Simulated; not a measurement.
# Mo2Se4 sheet: single point, part 2 of 3

The task, for Mo2Se4 sheet: 7 runs in a chain (single point).

DFT r2SCAN, scalar-relativistic, plane waves, PAW, and further levels as typed in the inputs.

### 5 Single point: PBE with spin-orbit coupling

The input, input.yaml:

```yaml
crystal:
  lattice:
    - [3.29, 0.0, 0.0]
    - [-1.645, 2.849224, 0.0]
    - [0.0, 0.0, 25.5583336]
  atoms:
    - { symbol: Se, position: [0.666667, 0.333333, 0.3130094522] }
    - { symbol: Mo, position: [0.333333, 0.666667, 0.3784039974] }
    - { symbol: Se, position: [0.666667, 0.333333, 0.4437854196] }
    - { symbol: Se, position: [0.333333, 0.666667, 0.5562145804] }
    - { symbol: Mo, position: [0.666667, 0.333333, 0.6215960026] }
    - { symbol: Se, position: [0.333333, 0.666667, 0.6869905478] }
scf:
  occupations: { method: fixed }
  n_extra_bands: 6
output:
  write_density: true
  write_potential: true
  elf: true
  volumetric_format: npy
kpoints:
  mp_grid: { grid: [12, 12, 1] }
efield:
  axis: 3
  dipole_correction: true
hamiltonian:
  xc: pbe
  pseudopotentials: { kind: paw_fr }
magnetization:
  noncollinear: true
  spin_orbit: true
```

Started as:

```bash
$ dft run input.yaml --threads 2 --pin off --max-ram 6144MiB --backend cpu --events-out ev --progress --plain --runs-dir out
```

The log of the run:

```text
Warning: the atoms were moved onto the symmetric positions of the space group found under crystal.symmetry.tolerance 1.0e-5 (fractional; no operation is sought that the atoms, as they stand in a round, miss by more than twice it, and no atom is moved by as much as it), and the run uses the moved positions. Before a round's move an operation carried an atom to 3.29e-6 Å from where it should land, the largest such distance. Atom 0 (counting from 0) moved farthest, by 1.90e-6 Å; the longest move in fractions of the cell, of whichever atom, is 0.04 of the tolerance, in 1 round. To run the atoms as typed, lower crystal.symmetry.tolerance until the operations that they miss are no longer found, or set crystal.symmetry.detect: false (a key that needs symmetry detection or time reversal refuses this as the deck is read). The positions used, in the order of the run's atom list: position: [0.6666666666666666, 0.3333333333333333, 0.3130094522]; position: [0.3333333333333333, 0.6666666666666666, 0.3784039974]; position: [0.6666666666666666, 0.3333333333333333, 0.4437854196]; position: [0.3333333333333333, 0.6666666666666666, 0.5562145804]; position: [0.6666666666666666, 0.3333333333333333, 0.6215960026]; position: [0.3333333333333333, 0.6666666666666666, 0.6869905478]; The lattice was moved too: crystal.lattice keeps the space group found at crystal.symmetry.tolerance 1.0e-5 only nearly: the operation that it misses by the most changes a squared length by the fraction 2.56e-7. The run uses the lattice that is a stretch of the typed one, with no rotation, onto the one that keeps every operation to a double's rounding (on a very oblique basis the stretch itself rounds by more); the deck's lattice vector that moved farthest moved by 2.43e-7 Å. To run the lattice as typed, set crystal.symmetry.tolerance under 2.56e-7, the least fraction by which an operation that the lattice misses changes a squared length (the same key also sets how far an atom may lie from its image, so lowering it can lose operations that the atoms keep only within it), or set crystal.symmetry.detect: false, as for the atoms. crystal.lattice made exact, in Å and degrees: [[3.2900002433815514, 0.0, 0.0], [-1.6450001216907757, 2.8492237892254093, 0.0], [0.0, 0.0, 25.5583336]]. Pasted over the deck's crystal.lattice, beside positions in fractional coordinates, it runs the same cell (given as lengths and angles, that cell in the form's own orientation, a rigid turn of the misfit's size from the one run here, for which a checkpoint.post_process_only pass over this run's state can be refused: where this run relaxes nothing, give such a pass this deck's own crystal.lattice, as typed; behind a relaxation, as crystal.lattice, the state's own cell, identity.cell in its checkpoint.json), and a matrix so pasted ends this notice, except on a very skew basis of the lattice, where the rounding of the pasted numbers themselves can read as a misfit: the cell is then moved again, and that move is told again. The lattice as run is in this notice's lattice.as_run_ang field (Run.prep()["deck_notices"] in Python, the deck_notice line of an events file, deck_notices of dft run --dry-run=json, or deck_notices in record.json in the deck's checkpoint.write directory).
Warning: RAYON_NUM_THREADS=2 ignored (pool sized by the plan → 2); use --threads N
scf.n_extra_bands = 6 over 92 filled bands (N_el = 92.0): the run solves 98 bands
Engine: dft, x86_64-unknown-linux-gnu
Pseudopotentials: kind: paw_fr
Pseudopotential: Se, paw_fr, valence charge 16, recommended cutoff 420 eV (normal), Se.paw#standard-fr
Pseudopotential: Mo, paw_fr, valence charge 14, recommended cutoff 420 eV (normal), Mo.paw#standard-fr
Functional definition: PBE
  parameter kappa = 0.804
  parameter beta = 0.06672455060314922
  exchange = pbe_x(kappa = kappa, mu = beta*pi^2/3)
  correlation = pbe_c(beta = beta)
non-collinear run that drives no moment, with spin-orbit: no starting moment large enough to seed its density (crystal.atoms[].spin), no starting occupations that ask for one, no magnetisation constraint and no magnetic field, so the semilocal B_xc is pinned to zero
Crystal: 6 atoms, lattice volume = 239.582 Å³
Basis set: ecut = 420 eV, 4765 PW (Γ)
Bands: 98, of which v1, the nominal top of the filled ones, is band 92 counted from 1 (91 counted from 0)
Symmetry: 6 space group operations + 6 with time reversal
k-points: 19 of 144 (time reversal used)
Projection manifold: j_resolved (fully-relativistic pseudo-atomic orbitals)
Non-local potential: Se, projectors of the file, l = 0: 2, l = 1: 4, l = 2: 6, l = 3: 2
Non-local potential: Mo, projectors of the file, l = 0: 3, l = 1: 4, l = 2: 4, l = 3: 2
PAW form: soft (Blöchl's): semilocal exchange-correlation on the pseudo side does not see the compensation charge
PAW one-centre angular grid: Se, 590 points (default); XC on 96 Gauss nodes
PAW one-centre angular grid: Mo, 590 points (default); XC on 64 Gauss nodes
Initial density: superposition of atomic densities (neutral atoms: chi_scale 0, normalization atom)
Initial wavefunctions: pseudopotential atomic-orbital guess
Functional: x = pbe(κ = 0.804, μ = 0.2195149727645171), c = pbe(β = 0.06672455060314922)
SCF iter   1: F=—  HF=-31797.280708 eV  |F-HF|=—  |Δ(HF+E_count)|=         —  Δρ=4.97e-2  dr2=8.69e0  dr2_m=0.00e0 (ungated)  ethr=3.10e-3  |M|=0.00e0 ∫|m|=0.00e0 μB  |m|>n=0.0e0 m-floor=0.0e0 τ_xc=0.0e0  β_m=0.30  p=0.000 e·Å  D=9.39e-14 V/Å  ΔV_dip=-0.00 eV  dr2_dipole=2.81e-7  V_vac-E_F(+/−)=5.48/5.48 eV  ⟨swp⟩=5.6  Hψ=7757  notcnv=0  defer=30
efield: sawtooth ramp at fractional position 0.9500 (placed from the atoms, in the widest stretch of the axis that holds none; the zero of the levels goes with the place), width 0.1000; the density the first Hamiltonian is built on has a dipole p = 0.000 e·Å; the dipole correction subtracts the counter field D = 9.39e-14 V/Å, which shifts the + side's vacuum level by -0.00 eV against the − side's; the planar-averaged density in the ramp window peaks in size at 2.3e-5 e/Å³
preconditioner: auto → Resta (q_TF=auto, 2.326 Å⁻¹)  ε∞=4.5  [insulator: Δε(μ)=0.992 eV  Ē_g=7.702 eV  n_scr=60 (ndim 8)  ℏωp=14.4 eV  f_vac=0.499  ε∞_Penn≈4.5  vacuum switching on, ρ_ref=4.3e-3 e/Å³]
spin=Noncollinear: Resta preconditioning applied to the charge; magnetization (m_x, m_y, m_z) channels mix plain (no charge-response kernel on spin).
SCF iter   2: F=—  HF=-31795.741644 eV  |F-HF|=—  |Δ(HF+E_count)|=    1.54e0  Δρ=2.09e-2  dr2=1.43e0  dr2_m=0.00e0 (ungated)  ethr=3.10e-3  |M|=0.00e0 ∫|m|=0.00e0 μB  |m|>n=0.0e0 m-floor=0.0e0 τ_xc=0.0e0  β_m=0.30  p=-0.000 e·Å  D=-5.19e-5 V/Å  ΔV_dip=0.00 eV  dr2_dipole=2.03e-7  V_vac-E_F(+/−)=5.87/5.86 eV  ⟨swp⟩=2.6  Hψ=3208  notcnv=0  defer=32  κ⁻¹=1.0e0(r=1)
SCF iter   3: F=—  HF=-31795.513085 eV  |F-HF|=—  |Δ(HF+E_count)|=   2.29e-1  Δρ=1.43e-2  dr2=7.19e-1  dr2_m=0.00e0 (ungated)  ethr=1.56e-3  |M|=0.00e0 ∫|m|=0.00e0 μB  |m|>n=0.0e0 m-floor=0.0e0 τ_xc=0.0e0  β_m=0.30  p=-0.000 e·Å  D=-1.32e-5 V/Å  ΔV_dip=0.00 eV  dr2_dipole=2.96e-9  V_vac-E_F(+/−)=5.70/5.70 eV  ⟨swp⟩=2.2  Hψ=1980  notcnv=0  defer=29  κ⁻¹=1.8e-2(r=2)
SCF iter   4: F=—  HF=-31795.335457 eV  |F-HF|=—  |Δ(HF+E_count)|=   1.78e-1  Δρ=3.53e-3  dr2=2.90e-2  dr2_m=0.00e0 (ungated)  ethr=7.81e-4  |M|=0.00e0 ∫|m|=0.00e0 μB  |m|>n=0.0e0 m-floor=0.0e0 τ_xc=0.0e0  β_m=0.30  p=0.000 e·Å  D=1.24e-5 V/Å  ΔV_dip=-0.00 eV  dr2_dipole=5.32e-8  V_vac-E_F(+/−)=5.17/5.17 eV  ⟨swp⟩=3.1  Hψ=3401  notcnv=0  defer=31  κ⁻¹=5.2e-5(r=3)
SCF iter   5: F=—  HF=-31795.340580 eV  |F-HF|=—  |Δ(HF+E_count)|=   5.12e-3  Δρ=2.82e-3  dr2=2.86e-2  dr2_m=0.00e0 (ungated)  ethr=3.15e-5  |M|=0.00e0 ∫|m|=0.00e0 μB  |m|>n=0.0e0 m-floor=0.0e0 τ_xc=0.0e0  β_m=0.30  p=0.000 e·Å  D=8.01e-5 V/Å  ΔV_dip=-0.00 eV  dr2_dipole=5.86e-7  V_vac-E_F(+/−)=5.06/5.06 eV  ⟨swp⟩=3.3  Hψ=4247  notcnv=0  defer=38  κ⁻¹=2.4e-5(r=4)
SCF iter   6: F=—  HF=-31795.332923 eV  |F-HF|=—  |Δ(HF+E_count)|=   7.66e-3  Δρ=6.79e-4  dr2=1.23e-3  dr2_m=0.00e0 (ungated)  ethr=3.11e-5  |M|=0.00e0 ∫|m|=0.00e0 μB  |m|>n=0.0e0 m-floor=0.0e0 τ_xc=0.0e0  β_m=0.30  p=0.000 e·Å  D=2.15e-5 V/Å  ΔV_dip=-0.00 eV  dr2_dipole=3.23e-9  V_vac-E_F(+/−)=4.97/4.97 eV  ⟨swp⟩=2.5  Hψ=2785  notcnv=0  defer=38  κ⁻¹=2.4e-5(r=5)
SCF iter   7: F=—  HF=-31795.333224 eV  |F-HF|=—  |Δ(HF+E_count)|=   3.01e-4  Δρ=5.03e-4  dr2=5.60e-4  dr2_m=0.00e0 (ungated)  ethr=1.33e-6  |M|=0.00e0 ∫|m|=0.00e0 μB  |m|>n=0.0e0 m-floor=0.0e0 τ_xc=0.0e0  β_m=0.30  p=0.000 e·Å  D=1.02e-5 V/Å  ΔV_dip=-0.00 eV  dr2_dipole=5.40e-12  V_vac-E_F(+/−)=4.94/4.94 eV  ⟨swp⟩=2.1  Hψ=2718  notcnv=0  defer=38  κ⁻¹=1.3e-5(r=6)
SCF iter   8: F=—  HF=-31795.333482 eV  |F-HF|=—  |Δ(HF+E_count)|=   2.58e-4  Δρ=1.40e-4  dr2=9.03e-5  dr2_m=0.00e0 (ungated)  ethr=6.09e-7  |M|=0.00e0 ∫|m|=0.00e0 μB  |m|>n=0.0e0 m-floor=0.0e0 τ_xc=0.0e0  β_m=0.30  p=-0.000 e·Å  D=-8.47e-7 V/Å  ΔV_dip=0.00 eV  dr2_dipole=1.26e-11  V_vac-E_F(+/−)=4.90/4.90 eV  ⟨swp⟩=3.0  Hψ=3936  notcnv=0  defer=38  κ⁻¹=2.8e-7(r=7)
SCF iter   9: F=—  HF=-31795.333357 eV  |F-HF|=—  |Δ(HF+E_count)|=   1.26e-4  Δρ=1.16e-4  dr2=7.50e-5  dr2_m=0.00e0 (ungated)  ethr=9.81e-8  |M|=0.00e0 ∫|m|=0.00e0 μB  |m|>n=0.0e0 m-floor=0.0e0 τ_xc=0.0e0  β_m=0.30  p=0.000 e·Å  D=1.72e-7 V/Å  ΔV_dip=-0.00 eV  dr2_dipole=1.32e-11  V_vac-E_F(+/−)=4.88/4.88 eV  ⟨swp⟩=2.3  Hψ=3558  notcnv=0  defer=38  κ⁻¹=1.0e-7(r=8)
SCF iter  10: F=—  HF=-31795.333358 eV  |F-HF|=—  |Δ(HF+E_count)|=   1.42e-6  Δρ=7.85e-5  dr2=2.34e-5  dr2_m=0.00e0 (ungated)  ethr=8.15e-8  |M|=0.00e0 ∫|m|=0.00e0 μB  |m|>n=0.0e0 m-floor=0.0e0 τ_xc=0.0e0  β_m=0.30  p=-0.000 e·Å  D=-1.52e-8 V/Å  ΔV_dip=0.00 eV  dr2_dipole=2.59e-11  V_vac-E_F(+/−)=4.89/4.89 eV  ⟨swp⟩=2.1  Hψ=2397  notcnv=0  defer=38  κ⁻¹=7.0e-7(r=8)
SCF iter  11: F=—  HF=-31795.333354 eV  |F-HF|=—  |Δ(HF+E_count)|=   4.03e-6  Δρ=1.47e-5  dr2=4.36e-7  dr2_m=0.00e0 (ungated)  ethr=2.54e-8  |M|=0.00e0 ∫|m|=0.00e0 μB  |m|>n=0.0e0 m-floor=0.0e0 τ_xc=0.0e0  β_m=0.30  p=-0.000 e·Å  D=-7.31e-7 V/Å  ΔV_dip=0.00 eV  dr2_dipole=1.62e-10  V_vac-E_F(+/−)=4.88/4.88 eV  ⟨swp⟩=3.1  Hψ=4094  notcnv=0  defer=38  κ⁻¹=9.5e-8(r=8)
SCF iter  12: F=—  HF=-31795.333354 eV  |F-HF|=—  |Δ(HF+E_count)|=   2.42e-8  Δρ=8.11e-6  dr2=9.30e-8  dr2_m=0.00e0 (ungated)  ethr=1.09e-10  |M|=0.00e0 ∫|m|=0.00e0 μB  |m|>n=0.0e0 m-floor=0.0e0 τ_xc=0.0e0  β_m=0.30  p=0.000 e·Å  D=2.92e-7 V/Å  ΔV_dip=-0.00 eV  dr2_dipole=4.78e-12  V_vac-E_F(+/−)=4.88/4.88 eV  ⟨swp⟩=10.6  Hψ=8578  notcnv=0  κ⁻¹=3.2e-7(r=8)
SCF iter  13: F=-31795.333354 eV  HF=-31795.333354 eV  |F-HF|=1.75e-8  |Δ(HF+E_count)|=   3.53e-8  Δρ=3.92e-6  dr2=3.67e-8  dr2_m=0.00e0 (ungated)  ethr=1.01e-10  |M|=0.00e0 ∫|m|=0.00e0 μB  |m|>n=0.0e0 m-floor=0.0e0 τ_xc=0.0e0  p=-0.000 e·Å  D=-2.16e-7 V/Å  ΔV_dip=0.00 eV  dr2_dipole=1.10e-11  V_vac-E_F(+/−)=4.88/4.88 eV  ⟨swp⟩=3.0  Hψ=5175  notcnv=0
SCF 1 converged in 13 iterations: F = -31795.333354 eV  dr2 = 3.67e-8
WARN: The output density's exchange-correlation potential varies sharply where the density is thin. Do not read a vacuum level from v_tot or v_xc, or from such a field of the output density. On a cell that repeats whose density bears no net charge and no dipole along the vacuum's axis use v_es (v_loc + v_h of the components); under efield.dipole_correction with no amplitude use v_es + v_field, which holds any external_charges[].barrier, or the levels of the report's work_function block, which leave it out; under a non-zero efield.amplitude the vacuum is tilted and has no level; on a cell that repeats and bears such a dipole with no correction it is tilted too, and efield.dipole_correction with no amplitude gives each side of its ramp a level where efield: is served; in a cell that repeats whose density bears a net charge (total_charge, or a fill off its count) it is curved and has none; of a slab under crystal.periodic whose density bears no net charge use v_es, which has a level on each side, short of where the two are joined; of another it falls or rises all the way out and has none; of a slab beside external_charges read slab_vacuum_level instead, which it has where they leave it neutral. The grid or the basis barely resolves most such structure, and the values can differ between equally converged runs; as a rule a tighter scf.convergence.dr2_threshold does not remove it. Where the density itself ripples (under the LDA too) a higher basis.ecutwfc lessens it. The files hold the spikes' plane waves up to the density's cutoff. Files: v_tot_of_output_density and the like, and their columns of v_z.tsv (output.write_potential); v_xc_of_output_density and the like, and their columns of v_comp_z.tsv (output.write_potential_components). Measured: with its Gaussian average of σ = 0.25 Å subtracted twice, the exchange-correlation potential is over 0.1 eV at 1646 of the grid points where the equally averaged density (valence and model cores) is under 1e-3 e/Å³, and 1.06 eV at the most among them, at an averaged density of 1.8e-4 e/Å³. The input density's (outcome.potential() and, of a run that writes arrays, v_tot and v_xc) is over 0.1 eV, so measured, at 1660 points of its own thin density, 1.07 eV at the most. See output.write_potential in the manual, Limitations
SCF converged after 13 iterations
Stability not checked: this state was not tested for a lower state beside it, because the mixer in use, unlike msr1, does not test its closes by its own steps (another_mixer; see scf.mixing.algorithm and scf.lower_state_search)
Magnetization: |M| = 0.0000 μB,  M = (+0.0000, +0.0000, +0.0000) μB
Absolute magnetization: 0.0000 μB (∫|m|)
  site 0: m = (+0.0000, +0.0000, +0.0000) μB, |m| = 0.0000 μB  (R = 1.04 Å)
  site 1: m = (+0.0000, +0.0000, +0.0000) μB, |m| = 0.0000 μB  (R = 1.04 Å)
  site 2: m = (+0.0000, +0.0000, +0.0000) μB, |m| = 0.0000 μB  (R = 1.04 Å)
  site 3: m = (+0.0000, +0.0000, +0.0000) μB, |m| = 0.0000 μB  (R = 1.04 Å)
  site 4: m = (+0.0000, +0.0000, +0.0000) μB, |m| = 0.0000 μB  (R = 1.04 Å)
  site 5: m = (+0.0000, +0.0000, +0.0000) μB, |m| = 0.0000 μB  (R = 1.04 Å)
Free energy (F): -31795.333354 eV
Harris-Foulkes:  -31795.333354 eV  (|F-HF|=1.75e-8)
Internal energy: -31795.333354 eV  (E = F + TS)
E sigma→0 (E₀):  -31795.333354 eV
Fermi energy:    3.887965 eV
Dipole field:    D = 0.000004 V/Å  (p = 0.000005 e·Å, saw-weighted, corrected)
Work function:   Φ+ = 4.8834 eV   Φ− = 4.8835 eV
Levels:          The Fermi level and band energies are counted from a zero that moves with the ramp; work functions are not
--- Per-component energies (eV) ---
  E_band       = -2416.864084
  E_kinetic    = 1359.778621
  E_local      = -110693.520681  (includes V_loc(G=0)·N_el)
  E_nonlocal   = -2095.558983
  E_hartree    = 54639.956874
  E_xc         = -786.016146
  E_vxc        = -853.793014  (∫ρ·V_xc dr)
  E_paw        = -14051.873649  (= ΣΔE_a)
  E_vpaw       = 586.336823  (= ΣTr[D̂ρ^β])
  E_aug_tail   = -0.002266  (compensation charges beyond the density's cutoff)
  E_efield     = 0.000000  (sawtooth field / dipole correction)
  E_vefield    = 0.000000  (∫n·V_field dr)
  E_ewald      = 39831.902876
  E_smearing   = -0.000000  (= −TS)
  E_closure    = -0.000000  (closes the sum)
  Σ components = -31795.333354   (vs F -31795.333354, Δ=0.00e0)
--- Band table (eV; the first three rows and the last of 19) ---
  k-point 0: bands = ["-57.3169", "-57.3169", "-57.3169", "-57.3169", "-44.4538", "-44.4538", "-44.4537", "-44.4537", "-44.4237", "-44.4237", "-44.4237", "-44.4237", "-44.4229", "-44.4229", "-44.4224", "-44.4224", "-44.3841", "-44.3841", "-44.3840", "-44.3840", "-43.5671", "-43.5671", "-43.5671", "-43.5671", "-43.5415", "-43.5415", "-43.5409", "-43.5409", "-43.5388", "-43.5388", "-43.5388", "-43.5388", "-43.5268", "-43.5268", "-43.5262", "-43.5262", "-43.5054", "-43.5054", "-43.5054", "-43.5054", "-43.4872", "-43.4872", "-43.4872", "-43.4872", "-33.0765", "-33.0765", "-33.0765", "-33.0765", "-30.6403", "-30.6403", "-30.6402", "-30.6402", "-30.5063", "-30.5063", "-30.5063", "-30.5063", "-10.9756", "-10.9756", "-10.7083", "-10.7083", "-9.9663", "-9.9663", "-9.6334", "-9.6334", "-2.4607", "-2.4607", "-1.6682", "-1.6682", "0.8714", "0.8714", "1.3410", "1.3410", "1.3445", "1.3445", "1.3548", "1.3548", "1.3687", "1.3687", "2.2140", "2.2140", "2.2165", "2.2165", "2.3105", "2.3105", "2.4178", "2.4178", "2.4605", "2.4605", "3.0168", "3.0168", "3.8880", "3.8880", "6.1682", "6.1682", "6.2475", "6.2475", "6.4212", "6.4212"]
[... 3 lines left out ...]
```

Wall time 90 s (2 threads of Intel Xeon Platinum 8375C at 2.90GHz (Ice Lake), shared host); peak memory 1.9 GiB.

Density in a lattice plane of the grid's cell (edges 3.29 and 25.56 Å, at 0.333 of the third edge), which holds Se and Mo.

Ten even steps from ' ' (0.00 e/Å³) to '@' (29.40 e/Å³):
```
            
            
            
            
            
            
            
        ..  
            
            
      ..@@..
            
            
        ++  
            
            
            
            
            
            
```
Columns run along the first of these edges and rows up along the second, over one cell in 6 and 20 even steps from the bottom left corner. Atoms in the plane (fractional): Se at (0.67, 0.31), Se at (0.67, 0.44), Mo at (0.67, 0.62).

ELF in the same plane.

Values, 12 rows by 6 columns:
```
0.00 0.00 0.00 0.00 0.00 0.00
0.00 0.00 0.00 0.00 0.00 0.00
0.20 0.38 0.21 0.03 0.01 0.02
0.60 0.66 0.59 0.27 0.21 0.26
0.50 0.62 0.49 0.24 0.33 0.23
0.07 0.09 0.07 0.24 0.47 0.24
0.50 0.15 0.49 0.72 0.63 0.72
0.60 0.18 0.59 0.72 0.52 0.72
0.20 0.01 0.21 0.70 0.80 0.70
0.00 0.00 0.00 0.00 0.00 0.00
0.00 0.00 0.00 0.00 0.00 0.00
0.00 0.00 0.00 0.00 0.00 0.00
```
Columns run along the first of these edges and rows up along the second, over one cell in 6 and 12 even steps from the bottom left corner. Atoms in the plane (fractional): Se at (0.67, 0.31), Se at (0.67, 0.44), Mo at (0.67, 0.62).

Both are smooth fields of the valence electrons: close to the nuclei they are not physical.

The highest ELF values outside the cores: 0.89 beside Se, off the lines to its neighbours, 1.0 Å from Se; 0.79 on the Se–Mo line, 0.9 Å from Se.

### 6 Single point: r2SCAN, no spin

The input, input.yaml:

```yaml
crystal:
  lattice:
    - [3.29, 0.0, 0.0]
    - [-1.645, 2.849224, 0.0]
    - [0.0, 0.0, 25.8583336]
  atoms:
    - { symbol: Se, position: [0.666667, 0.333333, 0.3093780181] }
    - { symbol: Mo, position: [0.333333, 0.666667, 0.3740138769] }
    - { symbol: Se, position: [0.666667, 0.333333, 0.4386367651] }
    - { symbol: Se, position: [0.333333, 0.666667, 0.5613632349] }
    - { symbol: Mo, position: [0.666667, 0.333333, 0.6259861231] }
    - { symbol: Se, position: [0.333333, 0.666667, 0.6906219819] }
scf:
  occupations: { method: fixed }
  n_extra_bands: 6
output: {}
kpoints:
  mp_grid: { grid: [12, 12, 1] }
efield:
  axis: 3
  dipole_correction: true
hamiltonian:
  xc: r2scan
```

Started as:

```bash
$ dft run input.yaml --threads 2 --pin off --max-ram 6144MiB --backend cpu --events-out ev --progress --plain --runs-dir out
```

The log of the run (excerpt; [...] marks lines left out):

```text
[...]
SCF converged after 9 iterations
Stability not checked: this state was not tested for a lower state beside it, because the mixer in use, unlike msr1, does not test its closes by its own steps (another_mixer; see scf.mixing.algorithm and scf.lower_state_search)
Free energy (F): -31852.118302 eV
[...]
E sigma→0 (E₀):  -31852.118302 eV
Fermi energy:    3.355085 eV
Dipole field:    D = -0.000001 V/Å  (p = -0.000002 e·Å, saw-weighted, corrected)
Work function:   Φ+ = 5.3334 eV   Φ− = 5.3333 eV
Levels:          The Fermi level and band energies are counted from a zero that moves with the ramp; work functions are not
[...]
--- Band table (eV; the first three rows and the last of 19) ---
[...]
```

Wall time 19 s (2 threads of Intel Xeon Platinum 8375C at 2.90GHz (Ice Lake), shared host); peak memory 0.96 GiB.

### 7 Single point: PBE with spin-orbit coupling

input.yaml: that of step 6 with these lines changed.

```diff
@@ -22,2 +22,6 @@
 hamiltonian:
-  xc: r2scan
+  xc: pbe
+  pseudopotentials: { kind: paw_fr }
+magnetization:
+  noncollinear: true
+  spin_orbit: true
```

Started as:

```bash
$ dft run input.yaml --threads 2 --pin off --max-ram 6144MiB --backend cpu --events-out ev --progress --plain --runs-dir out
```

The log of the run (excerpt; [...] marks lines left out):

```text
[...]
SCF converged after 13 iterations
Stability not checked: this state was not tested for a lower state beside it, because the mixer in use, unlike msr1, does not test its closes by its own steps (another_mixer; see scf.mixing.algorithm and scf.lower_state_search)
Magnetization: |M| = 0.0000 μB,  M = (+0.0000, +0.0000, +0.0000) μB
Absolute magnetization: 0.0000 μB (∫|m|)
[...]
  site 5: m = (+0.0000, +0.0000, +0.0000) μB, |m| = 0.0000 μB  (R = 1.04 Å)
Free energy (F): -31795.401689 eV
[...]
E sigma→0 (E₀):  -31795.401689 eV
Fermi energy:    3.556768 eV
Dipole field:    D = -0.000002 V/Å  (p = -0.000003 e·Å, saw-weighted, corrected)
Work function:   Φ+ = 5.1086 eV   Φ− = 5.1085 eV
Levels:          The Fermi level and band energies are counted from a zero that moves with the ramp; work functions are not
[...]
--- Band table (eV; the first three rows and the last of 19) ---
[...]
```

Wall time 72 s (2 threads of Intel Xeon Platinum 8375C at 2.90GHz (Ice Lake), shared host); peak memory 1.7 GiB.

(Continued in part 3 of 3.)
